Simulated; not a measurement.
## O started on a N site in wurtzite BN, 96 atoms, charge +1

All numbers come from an electronic-structure code (PAW, plane waves, no spin–orbit coupling) at the single k point (¼, ¼, ¼) without its symmetry partners. The atoms were relaxed with PBEsol in a fixed cell; other functionals are single points on those atoms unless said otherwise. The valence top and gap of the host come from its small cell on a dense mesh, with the band extrema sought between the mesh points, lined up by the mean potential, PBEsol gap 4.96 eV, HSE06 gap 6.52 eV. The charge correction uses an assumed dielectric constant of 7.

Cell: a = 7.623 Å, b = 8.802 Å, c = 8.407 Å, α = 90.00°, β = 90.00°, γ = 90.00°.

Nearest atoms after relaxation, from the placed atom (for vacancies from the middle of the vacant sites): B at 1.63 Å, B at 1.64 Å, B at 1.64 Å, B at 1.66 Å, N at 2.53 Å, N at 2.53 Å, N at 2.53 Å, N at 2.53 Å.

Chemical potentials μ are those of reference phases of the elements at zero temperature by the same functional (the usual solids, diamond for C, grey Sn, and the molecules H2, N2, O2, F2, Cl2, Br2 and S8).

| functional | E(defect) − E(host) − Σ nμ + q·E_VBM (eV) | monopole (eV) | alignment (eV) | formation energy at E_F = VBM (eV) | moment (μB) | wall time, shared host |
| --- | --- | --- | --- | --- | --- | --- |
| PBEsol | -2.28 | 0.35 | -0.02 | -1.95 | 0 (no spin) | 32 s on 8 threads of Neoverse-V1 (relaxation) |

Problem. Estimate the formation energy and moment that HSE06 gives on these atoms.

Solution. -2.77 eV at E_F = VBM (-3.10 eV before the monopole term 0.35 eV and the alignment -0.02 eV), moment 0 (no spin).

All elements are taken at their own reference at once; growth conditions shift these energies, within the limits that competing phases set.

One k point and a cell of this size can leave errors of several tenths of an eV in such numbers.
